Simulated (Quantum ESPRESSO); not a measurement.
**PbS (Galena): phonons by linear response**

How does PbS (Galena) vibrate, and is this structure a minimum?

Main program and level: Quantum ESPRESSO 7.5; DFT LDA, scalar-relativistic, plane waves, PseudoDojo norm-conserving pseudopotentials.

The database entry behind the starting cell differs from later determinations by our own check (about 0.1 % short), so it need not match the best structure at ambient conditions.

## 1. Starting point

It takes space group Fm-3m (No. 225, cubic). The conventional cell has a = 5.931 Å, b = 5.931 Å, c = 5.931 Å, α = 90.00°, β = 90.00°, γ = 90.00°. Nearest to Pb lie 6 S at 2.97 Å. S has 6 Pb at 2.97 Å nearest. Farther neighbours and most contacts between anions are not listed.

## 2. A probe with smearing

A cheap run with smearing and empty bands tells whether the crystal has a gap, which decides between fixed occupations and smearing later on.

probe.in

```
&control
   calculation = 'scf'
   prefix = 'x'
   outdir = './tmp'
   pseudo_dir = './pseudo'
   tprnfor = .true.
   tstress = .true.
   verbosity = 'high'
/
&system
   ibrav = 2
   celldm(1) = 11.20891051
   nat = 2
   ntyp = 2
   ecutwfc = 62.0
   occupations = 'smearing'
   smearing = 'gaussian'
   degauss = 0.01
/
&electrons
   conv_thr = 1.0d-07
   mixing_beta = 0.7
   electron_maxstep = 100
/
ATOMIC_SPECIES
 Pb    207.2000  Pb.upf
 S      32.0600  S.upf
ATOMIC_POSITIONS crystal
 Pb     0.000000000   0.000000000   0.000000000
 S      0.500000000   0.500000000   0.500000000
K_POINTS automatic
 6 6 6 0 0 0
```

Started as:

```sh
> OMP_NUM_THREADS=1 mpirun -n 4 pw.x -nk 4 -in probe.in > probe.out
```

What it wrote:

```text
[banners, grids, parts of the stress and lines that vanish by symmetry left out]
Program PWSCF v.7.5
     bravais-lattice index     =            2
     lattice parameter (alat)  =      11.2089  a.u.
[...]
kinetic-energy cutoff     =      62.0000  Ry
     charge density cutoff     =     248.0000  Ry
     scf convergence threshold =      1.0E-07
[...]
Exchange-correlation= SLA  PW   NOGX NOGC
                           (   1   4   0   0   0   0   0)
[...]
48 Sym. Ops., with inversion, found
[...]
(     0          1          0      )
                  (     0          0          1      )
[...]
(  0.0000000  1.0000000  0.0000000 )
                  (  0.0000000  0.0000000  1.0000000 )
[...]
(     1          0         -1      )
                  (     0          0         -1      )
[...]
(  0.0000000 -1.0000000  0.0000000 )
[...]
(     0          1         -1      )
                  (     0          1          0      )
[...]
( -1.0000000  0.0000000  0.0000000 )
                  (  0.0000000  1.0000000  0.0000000 )
[...]
number of k points=    16  Gaussian smearing, width (Ry)=  0.0100
[...]
End of self-consistent calculation
[...]
the Fermi energy is     8.4878 ev
!    total energy              =    -162.71675634 Ry
[...]
convergence has been achieved in   7 iterations
[...]
atom    1 type  1   force =     0.00000000    0.00000000   -0.00000000
     atom    2 type  2   force =     0.00000000    0.00000000    0.00000000
[...]
Total force =     0.000000     Total SCF correction =     0.000000
[...]
total   stress  (Ry/bohr**3)                   (kbar)     P=      -26.57
[...]
XML data file, charge density, pseudopotentials, collected wavefunctions

   JOB DONE.
```

Run time: 2.9 s. Hardware: 4 MPI ranks of Arm Neoverse V1, shared host; 11 s of CPU time.

Numbers from this step:

```yaml
volume_per_atom: 26.09 Å³
pressure: -2.657 GPa
gap_on_the_k_mesh: 0.2440 eV
```

A gap of 0.24 eV on this mesh is too small to trust, so smearing is kept; the start stands at -2.7 GPa.

## 3. Relaxing the cell and atoms

The relaxation runs at a cutoff a fifth above that of the response, since stress converges more slowly with the basis than frequencies do. Forces and stress are brought to rest with tight thresholds.

relax.in

```
&control
   calculation = 'vc-relax'
   prefix = 'x'
   outdir = './tmp'
   pseudo_dir = './pseudo'
   tprnfor = .true.
   tstress = .true.
   forc_conv_thr = 2.0d-05
   etot_conv_thr = 1.0d-07
   nstep = 40
/
&system
   ibrav = 2
   celldm(1) = 11.20891051
   nat = 2
   ntyp = 2
   ecutwfc = 74
   occupations = 'smearing'
   smearing = 'gaussian'
   degauss = 0.002
/
&electrons
   conv_thr = 1.0d-11
   mixing_beta = 0.7
   electron_maxstep = 100
/
&ions
/
&cell
   press_conv_thr = 0.2
/
ATOMIC_SPECIES
 Pb    207.2000  Pb.upf
 S      32.0600  S.upf
ATOMIC_POSITIONS crystal
 Pb     0.000000000   0.000000000   0.000000000
 S      0.500000000   0.500000000   0.500000000
K_POINTS automatic
 10 10 10 0 0 0
```

Started as:

```sh
> OMP_NUM_THREADS=1 mpirun -n 4 pw.x -nk 4 -in relax.in > relax.out
```

What it wrote:

```text
[banners, grids, parts of the stress and lines that vanish by symmetry left out]
[banner, memory and clock lines left out]
Program PWSCF v.7.5

[...]
kinetic-energy cutoff     =      74.0000  Ry
     charge density cutoff     =     296.0000  Ry
     scf convergence threshold =      1.0E-11
[...]
energy convergence thresh.=      1.0E-07
     force convergence thresh. =      2.0E-05
     press convergence thresh. =      2.0E-01
     Exchange-correlation= SLA  PW   NOGX NOGC
                           (   1   4   0   0   0   0   0)
[...]
48 Sym. Ops., with inversion, found
[...]
number of k points=    47  Gaussian smearing, width (Ry)=  0.0020
[...]
End of self-consistent calculation
[...]
the Fermi energy is     8.4882 ev
!    total energy              =    -162.71654834 Ry
[...]
convergence has been achieved in  10 iterations
[...]
atom    1 type  1   force =     0.00000000    0.00000000   -0.00000000
     atom    2 type  2   force =     0.00000000    0.00000000   -0.00000000
     Total force =     0.000000     Total SCF correction =     0.000000
[...]
total   stress  (Ry/bohr**3)                   (kbar)     P=      -25.74
[...]
number of bfgs steps    =   0
[...]
CELL_PARAMETERS (alat= 11.20891051)
[...]
ATOMIC_POSITIONS (crystal)
Pb              -0.0000000000        0.0000000000        0.0000000000
S                0.5000000000        0.5000000000        0.5000000000
[...]
New effective cutoffs (rho, wfc):  297.97   74.64
[...]
End of self-consistent calculation
[...]
the Fermi energy is     8.6942 ev
!    total energy              =    -162.71724078 Ry
[...]
convergence has been achieved in   7 iterations
[...]
atom    1 type  1   force =     0.00000000    0.00000000    0.00000000
     atom    2 type  2   force =     0.00000000    0.00000000    0.00000000
     Total force =     0.000000     Total SCF correction =     0.000000
[...]
total   stress  (Ry/bohr**3)                   (kbar)     P=      -18.46
[...]
number of bfgs steps    =   1
[...]
CELL_PARAMETERS (alat= 11.20891051)
[...]
ATOMIC_POSITIONS (crystal)
Pb              -0.0000000000        0.0000000000        0.0000000000
S                0.5000000000        0.5000000000        0.5000000000
[...]
New effective cutoffs (rho, wfc):  301.93   75.63
[...]
End of self-consistent calculation
[...]
the Fermi energy is     9.0064 ev
!    total energy              =    -162.71782779 Ry
[...]
convergence has been achieved in   9 iterations
[...]
atom    1 type  1   force =     0.00000000    0.00000000    0.00000000
     atom    2 type  2   force =     0.00000000    0.00000000    0.00000000
     Total force =     0.000000     Total SCF correction =     0.000000
[...]
total   stress  (Ry/bohr**3)                   (kbar)     P=       -6.63
[...]
number of bfgs steps    =   2
[...]
CELL_PARAMETERS (alat= 11.20891051)
[...]
ATOMIC_POSITIONS (crystal)
[...]
New effective cutoffs (rho, wfc):  304.15   76.19
[...]
End of self-consistent calculation
[...]
the Fermi energy is     9.1819 ev
!    total energy              =    -162.71790809 Ry
[...]
convergence has been achieved in   8 iterations
[...]
atom    1 type  1   force =     0.00000000    0.00000000    0.00000000
     atom    2 type  2   force =    -0.00000000   -0.00000000    0.00000000
     Total force =     0.000000     Total SCF correction =     0.000000
[...]
total   stress  (Ry/bohr**3)                   (kbar)     P=        0.33
[...]
number of bfgs steps    =   3
[...]
CELL_PARAMETERS (alat= 11.20891051)
[...]
ATOMIC_POSITIONS (crystal)
[...]
New effective cutoffs (rho, wfc):  304.04   76.16
[...]
End of self-consistent calculation
[...]
the Fermi energy is     9.1736 ev
!    total energy              =    -162.71790828 Ry
[...]
convergence has been achieved in   7 iterations
[...]
atom    1 type  1   force =    -0.00000000   -0.00000000    0.00000000
     atom    2 type  2   force =    -0.00000000    0.00000000   -0.00000000
     Total force =     0.000000     Total SCF correction =     0.000000
[...]
total   stress  (Ry/bohr**3)                   (kbar)     P=       -0.00
[...]
number of bfgs steps    =   4
[...]
small trust_radius: resetting bfgs history
[...]
CELL_PARAMETERS (alat= 11.20891051)
[...]
ATOMIC_POSITIONS (crystal)
[...]
New effective cutoffs (rho, wfc):  304.04   76.16
[...]
End of self-consistent calculation
[...]
the Fermi energy is     9.1737 ev
!    total energy              =    -162.71790828 Ry
[...]
convergence has been achieved in   3 iterations
[...]
atom    1 type  1   force =     0.00000000   -0.00000000    0.00000000
     atom    2 type  2   force =    -0.00000000    0.00000000    0.00000000
     Total force =     0.000000     Total SCF correction =     0.000000
[...]
total   stress  (Ry/bohr**3)                   (kbar)     P=       -0.00
[...]
bfgs converged in   6 scf cycles and   5 bfgs steps
[...]
End of BFGS Geometry Optimization
     Final enthalpy           =    -162.7179082788 Ry
     File ./tmp/x.bfgs deleted, as requested
[...]
CELL_PARAMETERS (alat= 11.20891051)
[...]
ATOMIC_POSITIONS (crystal)
Pb               0.0000000000       -0.0000000000       -0.0000000000
S                0.5000000000        0.5000000000        0.5000000000
[...]
Final scf calculation at the relaxed structure.
[...]
kinetic-energy cutoff     =      74.0000  Ry
     charge density cutoff     =     296.0000  Ry
     scf convergence threshold =      1.0E-13
[...]
press convergence thresh. =      2.0E-01
     Exchange-correlation= SLA  PW   NOGX NOGC
                           (   1   4   0   0   0   0   0)
[...]
48 Sym. Ops., with inversion, found
[...]
number of k points=    47  Gaussian smearing, width (Ry)=  0.0020
[...]
c_bands:  1 eigenvalues not converged
     c_bands:  1 eigenvalues not converged
     c_bands:  1 eigenvalues not converged
[...]
End of self-consistent calculation
[...]
the Fermi energy is     9.1737 ev
!    total energy              =    -162.71790450 Ry
[...]
convergence has been achieved in  10 iterations
[...]
atom    1 type  1   force =     0.00000000    0.00000000    0.00000000
     atom    2 type  2   force =    -0.00000000   -0.00000000   -0.00000000
     Total force =     0.000000     Total SCF correction =     0.000000
[...]
total   stress  (Ry/bohr**3)                   (kbar)     P=        0.01
[...]
XML data file, charge density, pseudopotentials, collected wavefunctions
```

Wall time 72 s (4 MPI ranks); 4.8 min of CPU time.

The steps of the relaxation:

```csv
step,energy less that of the first step (eV),largest force (eV/Å),pressure (GPa),volume (Å³)
1,0.0000,0.0000,-2.57,52.17
2,-0.0094,0.0000,-1.85,51.49
3,-0.0174,0.0000,-0.66,50.48
4,-0.0185,0.0000,0.03,49.93
5,-0.0185,0.0000,0.00,49.95
6,-0.0185,0.0000,0.00,49.95
7,-0.0185,0.0000,0.00,49.95
```

```csv
"conventional cell, symmetrised",before,after,change
a (Å),5.931,5.846,-1.4 %
b (Å),5.931,5.846,-1.4 %
c (Å),5.931,5.846,-1.4 %
volume (Å³/atom),26.09,24.98,-4.3 %
```

The relaxed structure:

```
Pb S
1.0
    -2.92312    0.00000    2.92312
     0.00000    2.92312    2.92312
    -2.92312    2.92312    0.00000
Pb S
1 1
Direct
  0.00000 0.00000 0.00000
  0.50000 0.50000 0.50000
```

The last row of the table of steps is pw.x's closing run on a basis chosen anew for the final cell, so its energy can jump.

Numbers from this step:

```
volume per atom   : 24.98 Å³
pressure          : 0.001 GPa
gap on the k-mesh : 0.07770 eV
```

The volume changes by -4.3 % from the cell with which this run began.

## 4. Self-consistent run for the response

Perturbation theory inherits every error of the wavefunctions, so the threshold is set near the limit of the arithmetic. Smearing stays on, as the first look found no gap above 0.3 eV.

scf.in

```
&control
   calculation = 'scf'
   prefix = 'x'
   outdir = './tmp'
   pseudo_dir = './pseudo'
   tprnfor = .true.
   tstress = .true.
/
&system
   ibrav = 2
   celldm(1) = 11.04780645
   nat = 2
   ntyp = 2
   ecutwfc = 62.0
   occupations = 'smearing'
   smearing = 'gaussian'
   degauss = 0.002
/
&electrons
   conv_thr = 1.0d-12
   mixing_beta = 0.7
   electron_maxstep = 100
/
ATOMIC_SPECIES
 Pb    207.2000  Pb.upf
 S      32.0600  S.upf
ATOMIC_POSITIONS crystal
 Pb     0.000000000   0.000000000   0.000000000
 S      0.500000000   0.500000000   0.500000000
K_POINTS automatic
 12 12 12 0 0 0
```

Started as:

```sh
> OMP_NUM_THREADS=1 mpirun -n 4 pw.x -nk 4 -in scf.in > scf.out
```

What it wrote:

```text
[banners, grids, parts of the stress and lines that vanish by symmetry left out]
[banner, memory and clock lines left out]
Program PWSCF v.7.5

[...]
kinetic-energy cutoff     =      62.0000  Ry
     charge density cutoff     =     248.0000  Ry
     scf convergence threshold =      1.0E-12
[...]
Exchange-correlation= SLA  PW   NOGX NOGC
                           (   1   4   0   0   0   0   0)
[...]
48 Sym. Ops., with inversion, found
[...]
number of k points=    72  Gaussian smearing, width (Ry)=  0.0020
[...]
End of self-consistent calculation
[...]
the Fermi energy is     9.1738 ev
!    total energy              =    -162.71787818 Ry
[...]
convergence has been achieved in  11 iterations
[...]
atom    1 type  1   force =     0.00000000    0.00000000    0.00000000
     atom    2 type  2   force =    -0.00000000   -0.00000000   -0.00000000
     Total force =     0.000000     Total SCF correction =     0.000000
[...]
total   stress  (Ry/bohr**3)                   (kbar)     P=       -0.02
[...]
XML data file, charge density, pseudopotentials, collected wavefunctions
```

The job ended after 14 s (4 MPI ranks; 56 s of CPU time).

This step gave:

| Quantity | Value |
| --- | --- |
| pressure | -0.002 GPa |
| gap on the k-mesh | 0.07750 eV |

The cell stands at -0.002 GPa, close enough for phonons.

## 5. Linear response on the mesh

Linear response treats each wavevector in the unit cell, with no supercell; the 4×4×4 mesh fixes the range of the force constants to be had.

ph.in

```
phonons
&inputph
   prefix = 'x'
   outdir = './tmp'
   fildyn = 'x.dyn'
   tr2_ph = 1.0d-18
   alpha_mix(1) = 0.4
   nmix_ph = 8
   ldisp = .true.
   nq1 = 4
   nq2 = 4
   nq3 = 4
/
```

Started as:

```sh
> OMP_NUM_THREADS=1 mpirun -n 4 ph.x -nk 4 -in ph.in > ph.out
```

What it wrote:

```text
[banners, grids, parts of the stress and lines that vanish by symmetry left out]
[banner, memory and clock lines left out]
Program PHONON v.7.5

[...]
Exchange-correlation= PW
                           (   1   4   0   0   0   0   0)
[...]
(   8 q-points):
[...]
kinetic-energy cut-off    =      62.0000  Ry
     charge density cut-off    =     248.0000  Ry
     convergence threshold     =      1.0E-18
[...]
Exchange-correlation= PW
                           (   1   4   0   0   0   0   0)
[...]
q = (   0.0000000   0.0000000   0.0000000 )
     49 Sym.Ops. (with q -> -q+G )
     G cutoff =  766.7328  (  22219 G-vectors)     FFT grid: ( 40, 40, 40)
     number of k points=    72  Gaussian smearing, width (Ry)=  0.0020
[...]
Mode symmetry, O_h (m-3m)  point group:
[...]
Representation #   1 modes #   1   2   3
[...]
End of self-consistent calculation
     Convergence has been achieved
     Representation #   2 modes #   4   5   6
[...]
End of self-consistent calculation
     Convergence has been achieved
[...]
q = (    0.000000000   0.000000000   0.000000000 )
[...]
freq (    1) =      -0.032382 [THz] =      -1.080132 [cm-1]
     freq (    2) =      -0.032382 [THz] =      -1.080132 [cm-1]
     freq (    3) =      -0.032382 [THz] =      -1.080132 [cm-1]
     freq (    4) =       2.080140 [THz] =      69.385988 [cm-1]
     freq (    5) =       2.080140 [THz] =      69.385988 [cm-1]
     freq (    6) =       2.080140 [THz] =      69.385988 [cm-1]
[...]
Mode symmetry, O_h (m-3m)  point group:
     freq (   1-   3) =         -1.1  [cm-1]   --> T_1u G_15  G_4- I
     freq (   4-   6) =         69.4  [cm-1]   --> T_1u G_15  G_4- I
[...]
Mode symmetry, C_3v (3m)   point group:
[...]
Representation #   1 mode #   1
[...]
End of self-consistent calculation
     Convergence has been achieved
     Representation #   2 mode #   2
[...]
End of self-consistent calculation
     Convergence has been achieved
     Representation #   3 modes #   3   4
[...]
Convergence has been achieved
     Representation #   4 modes #   5   6
[...]
Convergence has been achieved
[...]
q = (   -0.250000000   0.250000000  -0.250000000 )
[...]
freq (    1) =       1.244337 [THz] =      41.506627 [cm-1]
     freq (    2) =       1.244337 [THz] =      41.506627 [cm-1]
     freq (    3) =       2.233405 [THz] =      74.498375 [cm-1]
     freq (    4) =       5.213045 [THz] =     173.888463 [cm-1]
     freq (    5) =       5.213045 [THz] =     173.888463 [cm-1]
     freq (    6) =       7.068041 [THz] =     235.764462 [cm-1]
[...]
Mode symmetry, C_3v (3m)   point group:
     freq (   1-   2) =         41.5  [cm-1]   --> E    L_3
     freq (   3-   3) =         74.5  [cm-1]   --> A_1  L_1
     freq (   4-   5) =        173.9  [cm-1]   --> E    L_3
     freq (   6-   6) =        235.8  [cm-1]   --> A_1  L_1
[...]
Mode symmetry, D_3d (-3m)  point group:
[...]
Representation #   1 mode #   1
[...]
Convergence has been achieved
     Representation #   2 modes #   2   3
[...]
Convergence has been achieved
     Representation #   3 mode #   4
[...]
Convergence has been achieved
     Representation #   4 modes #   5   6
[...]
Convergence has been achieved
[...]
q = (    0.500000000  -0.500000000   0.500000000 )
[...]
freq (    1) =       1.697932 [THz] =      56.636915 [cm-1]
     freq (    2) =       1.697932 [THz] =      56.636915 [cm-1]
     freq (    3) =       3.265907 [THz] =     108.938916 [cm-1]
     freq (    4) =       6.145294 [THz] =     204.984953 [cm-1]
     freq (    5) =       6.145294 [THz] =     204.984953 [cm-1]
     freq (    6) =       7.150586 [THz] =     238.517868 [cm-1]
[...]
Mode symmetry, D_3d (-3m)  point group:
     freq (   1-   2) =         56.6  [cm-1]   --> E_u  L_3'
     freq (   3-   3) =        108.9  [cm-1]   --> A_2u L_2'
     freq (   4-   5) =        205.0  [cm-1]   --> E_g  L_3
     freq (   6-   6) =        238.5  [cm-1]   --> A_1g L_1
[...]
Mode symmetry, C_4v (4mm)  point group:
[...]
Representation #   1 mode #   1
[...]
Convergence has been achieved
     Representation #   2 mode #   2
[...]
Convergence has been achieved
     Representation #   3 modes #   3   4
[...]
Convergence has been achieved
     Representation #   4 modes #   5   6
[...]
End of self-consistent calculation
     Convergence has been achieved
[...]
q = (    0.000000000   0.500000000   0.000000000 )
[...]
freq (    1) =       1.012426 [THz] =      33.770898 [cm-1]
     freq (    2) =       1.012426 [THz] =      33.770898 [cm-1]
     freq (    3) =       2.519149 [THz] =      84.029759 [cm-1]
     freq (    4) =       3.475338 [THz] =     115.924794 [cm-1]
     freq (    5) =       3.475338 [THz] =     115.924794 [cm-1]
     freq (    6) =       6.490020 [THz] =     216.483763 [cm-1]
[...]
Mode symmetry, C_4v (4mm)  point group:
     freq (   1-   2) =         33.8  [cm-1]   --> E    G_5 D_5
     freq (   3-   3) =         84.0  [cm-1]   --> A_1  G_1 D_1
     freq (   4-   5) =        115.9  [cm-1]   --> E    G_5 D_5
     freq (   6-   6) =        216.5  [cm-1]   --> A_1  G_1 D_1
[...]
Mode symmetry, C_s (m)     point group:
[...]
Representation #   1 mode #   1
[...]
End of self-consistent calculation
     Convergence has been achieved
     Representation #   2 mode #   2
[...]
[... iterations left out ...]
      iter #  12   av.it.:  13.4
      thresh= 1.221E-09 alpha_mix =  0.400 |ddv_scf|^2 =  1.261E-17

[key lines of the parts left out:]
the Fermi energy is     9.1738 ev
```

Elapsed: 67 min, on 4 MPI ranks.

The run was cut off at its time limit.

## 6. Self-consistent run for the response, volume × 0.97

Bonds stiffen under compression, so frequencies follow the volume; the atoms are not relaxed anew.

scf.in: that of step 4 with these lines changed.

```diff
@@ -10,3 +10,3 @@
    ibrav = 2
-   celldm(1) = 11.04780645
+   celldm(1) = 10.93620482
    nat = 2
```

Started as:

```sh
> OMP_NUM_THREADS=1 mpirun -n 4 pw.x -nk 4 -in scf.in > scf.out
```

What it wrote:

```text
[banners, grids, parts of the stress and lines that vanish by symmetry left out]
[banner, memory and clock lines left out]
Program PWSCF v.7.5

[...]
kinetic-energy cutoff     =      62.0000  Ry
     charge density cutoff     =     248.0000  Ry
     scf convergence threshold =      1.0E-12
[...]
Exchange-correlation= SLA  PW   NOGX NOGC
                           (   1   4   0   0   0   0   0)
[...]
48 Sym. Ops., with inversion, found
[...]
number of k points=    72  Gaussian smearing, width (Ry)=  0.0020
[...]
End of self-consistent calculation
[...]
the Fermi energy is     9.6717 ev
!    total energy              =    -162.71718028 Ry
[...]
convergence has been achieved in  12 iterations
[...]
atom    1 type  1   force =     0.00000000    0.00000000    0.00000000
     atom    2 type  2   force =     0.00000000    0.00000000    0.00000000
     Total force =     0.000000     Total SCF correction =     0.000000
[...]
total   stress  (Ry/bohr**3)                   (kbar)     P=       20.60
[...]
XML data file, charge density, pseudopotentials, collected wavefunctions
```

Elapsed: 15 s, on 4 MPI ranks.

Numbers from this step:

- volume per atom: 24.23 Å³
- pressure: 2.06 GPa
- gap on the k-mesh: 0.04750 eV

(Continued in part 2 of 2.)

[Host names and launcher messages were left out of these logs when they were recorded.]

[Logs are printed without paths, hosts, clocks, repeated set-up lines and the standing remarks that a program may print on its own settings, such as how far it seeks lower states.]

[Hosts, paths, dates, database ids (printed as entryN), source tags and the programs' standing remarks are cut or masked in the printed files.]
